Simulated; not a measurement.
CdBr₂ built on the CdCl2 prototype, relaxed with r2SCAN+rVV10. The symmetry is R-3m (No. 166, trigonal); conventional cell a = 3.982 Å, c = 18.851 Å, 28.76 Å³ an atom. Cd is surrounded by 6 Br at 2.78 Å; Br is surrounded by 3 Cd at 2.78 Å.

The axes x, y and z are those of this cell:
```
Cd Br
1.0
     1.99076    1.14937    6.28369
    -1.99076    1.14937    6.28369
     0.00000   -2.29873    6.28369
Cd Br
1 2
Direct
  0.00000 0.00000 0.00000
  0.25027 0.25027 0.25027
  0.74973 0.74973 0.74973
```

Unstrained: PBE gives an indirect gap of 2.809 eV, from Γ–S₀ (0.50 of the way from Γ) to Γ; the least direct gap is 2.989 eV at Γ. The r2SCAN gap is indirect, 3.443 eV (Γ–S₀ (0.51 of the way from Γ) to Γ), below the direct gap of 3.630 eV at Γ. With HSE06 the valence top lies at Γ–S₀ (0.51 of the way from Γ) and the conduction bottom at Γ, 4.010 eV higher; the smallest vertical gap, at Γ, is 4.203 eV. Meshes: PBE 8×8×8, r2SCAN 8×8×8, HSE06 6×6×6. Strains are changes of length per length, and xy shears are angles. After each strain the atoms were relaxed again with r2SCAN+rVV10 within the symmetry that the strain leaves, so tilts or polar shifts that break it weren't tested; points keep the names that they have in the unstrained zone. Spin-unpolarised throughout; all numbers are computed.

(1) Apply xy shear, engineering strain (angle) -5.89 %. How far does the gap move, against the unstrained cell?

## Answers

(1) r2SCAN: the gap goes from 3.443 to 3.393 eV (-0.050 eV); the edges go from Γ–S₀ (0.51) → Γ to (0.464, 0.255, 0.461) → Γ.

Spin-orbit coupling is left out.

Where an edge lies off the special points, it is a point of the mesh or the k point where a search put PBE's edge or least direct gap, reused for the other functionals, whose own edges may lie a little apart.

Coordinates of k points refer to the reciprocal vectors of the primitive cell of the runs.

Cost: 7 timed runs behind this (inputs of 3 atoms) took 12 s to 13 min of wall time each (median 48 s), on 2 to 4 threads of Intel Xeon at 2.5 GHz (Skylake/Cascade Lake), where recorded. For example: PBE band structure, 12 s on 2 threads; r2SCAN single point (2 runs), 21 to 36 s each on 2 to 4 threads; r2SCAN+rVV10 relaxation, 96 s on 2 threads; HSE06 single point, 13 min on 2 threads. Each time covers all that its run computed. Some hosts were shared, so the times are rough. The program was a development build.
